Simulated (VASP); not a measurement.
Here is a VASP 6.6.1 calculation.

The input INCAR:

```
ALGO     = Normal         # electronic algorithm
EDIFF    = 1E-6           # SCF threshold, eV
EDIFFG   = -0.05          # ionic threshold
ENCUT    = 600            # plane-wave cutoff, eV
GGA      = PS             # functional
IBRION   = 2              # ionic algorithm
ISIF     = 3              # what is computed and relaxed
ISMEAR   = 0              # smearing method
LASPH    = True           # aspherical terms in the spheres
LCHARG   = False          # write CHGCAR
LREAL    = False          # projectors in reciprocal space
LWAVE    = False          # write WAVECAR
NELM     = 100            # most SCF steps
NSW      = 100            # ionic steps
PREC     = Accurate       # precision mode
SIGMA    = 0.1            # smearing width, eV
```

KPOINTS

```
k-points
0
Gamma
  4 4 6
```

Contents of POSCAR:

```
ZnF2
1.0
    4.5051918700      0.0000000000      0.0000000000
    0.0000000000      4.5949877100      0.0000000000
    0.0000000000      0.0000000000      3.0259782800
Zn F
2 4
Direct
    0.0000000000      0.0000000000      0.0000000000
    0.5000000000      0.5000000000      0.5000000000
    0.2878925700      0.3191676300      0.0000000000
    0.2121074300      0.8191676300      0.5000000000
    0.7121074300      0.6808323700      0.0000000000
    0.7878925700      0.1808323700      0.5000000000
```

Potentials or basis: VASP PAW PBE potentials, release 64 (Zn, F).

The run is started by

```console
$ cat potpaw_PBE.64/Zn/POTCAR potpaw_PBE.64/F/POTCAR > POTCAR
$ mpirun -np 1 vasp_std > vasp.out
```

Q: What does it give for the band gap on the k mesh?

A: 3.35 eV, direct.

Q: What does it give for the relaxed volume?

A: 11.64 Å³/atom.

Q: What does it give for the relaxed cell?

A: a = 4.667 Å, b = 4.761 Å, c = 3.142 Å, α = 90.00°, β = 90.00°, γ = 90.00°.

Q: What does it give for the space group after relaxing (to 0.05 Å)?

A: Pnnm (No. 58).

The path:
| step | energy change (eV) | largest force (eV/Å) | pressure (GPa) | volume (Å³) |
| --- | --- | --- | --- | --- |
| 1 | 0.0000 | 0.2215 | 16.08 | 62.64 |
| 2 | -0.2706 | 0.1474 | -4.57 | 72.63 |
| 3 | -0.3183 | 0.0722 | 0.21 | 69.50 |
| 4 | -0.3183 | 0.0758 | -0.08 | 69.65 |
| 5 | -0.3194 | 0.0516 | -0.16 | 69.72 |
| 6 | -0.3203 | 0.0261 | -0.22 | 69.82 |

Caveat: the PAW data sets were made with another functional, which shifts forces and pressure a little.

Time and hardware: the PBEsol cell relaxation behind this (6 atoms in its input) took 2.5 min of wall time on one MPI rank of Intel Xeon Platinum 8375C (Ice Lake). The host was shared with other jobs, which can slow a run.
